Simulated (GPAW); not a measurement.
TaP in GPAW: convergence with density grid spacing (A)

Input of the first run (density grid spacing (A) 0.24); the others differ in this setting and in those tied to it:

The input run.py:

```python
from ase.dft.bandgap import bandgap
from ase.io import read, write
from ase.units import GPa
from gpaw import GPAW, PW

atoms = read('TaP.xyz')

calc = GPAW(mode=PW(600),
            h=0.24,
            xc='PBE',
            kpts={'size': (8, 8, 8), 'gamma': True},
            occupations={'name': 'fermi-dirac', 'width': 0.05},
            nbands=19,
            convergence={'density': 1e-05, 'energy': 1e-05},
            maxiter=100,
            txt='gpaw.txt')
atoms.calc = calc
energy = atoms.get_potential_energy()
forces = atoms.get_forces()
stress = atoms.get_stress()
calc.write('gs.gpw')
write('result.traj', atoms)
print(f'Energy: {energy:.6f} eV')
print('Forces (eV/A):')
print(forces.round(4))
print('Stress (GPa):', (stress / GPa).round(3))
print('Fermi level:', round(calc.get_fermi_level(), 4), 'eV')
print(f'Gap: {bandgap(calc)[0]:.4f} eV, direct: {bandgap(calc, direct=True)[0]:.4f} eV')
```

TaP.xyz

```xyz
2
Lattice="0.0000000000 2.7867300000 2.7867300000 2.7867300000 0.0000000000 2.7867300000 2.7867300000 2.7867300000 0.0000000000" Properties=species:S:1:pos:R:3 pbc="T T T"
Ta     0.0000000000      0.0000000000      0.0000000000
P      4.1800950000      4.1800950000      4.1800950000
```

Potentials or basis: GPAW PAW data sets (gpaw-data 1.2.1), pw.

Run with:

```bash
$ OMP_NUM_THREADS=1 python run.py
```

The cell was built by a generator and needn't be a form met in nature.

Hardware: 1 thread of Arm Neoverse V1, on a shared host.

```
density grid spacing (A)  energy less the tightest run, at zero smearing (meV/atom)  SCF cycles  CPU time (s)  peak memory (GiB)
                    0.24                                                       0.03          10            13               0.15
                     0.2                                                       0.03          10            11               0.15
                    0.17                                                       0.00          10            19               0.16
                    0.15                                                       0.00          10            25               0.17
                    0.13                                                       0.00          10            26                0.2
                    0.11                                                       0.00          10            46               0.22
                    0.09                                                       0.00          10            92               0.32
```

Against the tightest run, the energy stays within 1 meV/atom from 0.24 on. The tightest run that finished is the yardstick and may itself not be fully converged.

The run has no spin-orbit coupling, so splittings on Ta are missing.
